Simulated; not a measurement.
# Structures of Sc3Pd: which is lowest?

Plane-wave DFT with scalar-relativistic PAW potentials, cutoff 420 eV, Γ-centred meshes chosen by cell and gap, Gaussian smearing with energies taken to zero width. Every cell was relaxed (cell and atoms) in a run of its own, within the symmetry of its start. Functional: PBE.

Relaxed structures (starts from databases or built by putting these elements on another compound's sites):
A. Fm-3m, 4 atoms in the computed cell, a = 6.907 Å; sites (symmetry × multiplicity) Sc -43m × 8 + m-3m × 4, Pd m-3m × 4; start: built
B. I4/mmm, 4 atoms in the computed cell, a = 4.078 Å, c = 9.985 Å; sites (symmetry × multiplicity) Sc -4m2 × 4 + 4/mmm × 2, Pd 4/mmm × 2; start: built

Question: Rank them by energy. Could pressure change the order?

Answer:
| structure | group | E − E(lowest) (meV/atom) | V (Å³/atom) | gap on mesh (eV) |
| --- | --- | --- | --- | --- |
| B | I4/mmm | 0.0 | 20.76 | 0.00 |
| A | Fm-3m | 44 | 20.59 | 0.00 |

B is lowest, 44 meV/atom under A. The two lowest differ in volume by under 3 %, too little for a first-order estimate of what pressure does to that pair (other pairs aren't weighed here); with rigid cells even 3 % in favour of the higher one would need about 11 GPa. Other structures may lie lower than all of these, and vibrations aren't counted.

Cost: of two timed runs behind this (PBE cell relaxation; inputs of 4 atoms), the shorter needed 19 s of wall time and the longer 2 min, on one thread of Intel Xeon 6975P-C (Granite Rapids). Launch command: `dft run input.yaml --threads 1 --pin off --max-ram 2560MiB --backend cpu --events-out ev --progress --plain --runs-dir out`. The hosts were shared, so the times are rough. The program was a development build.
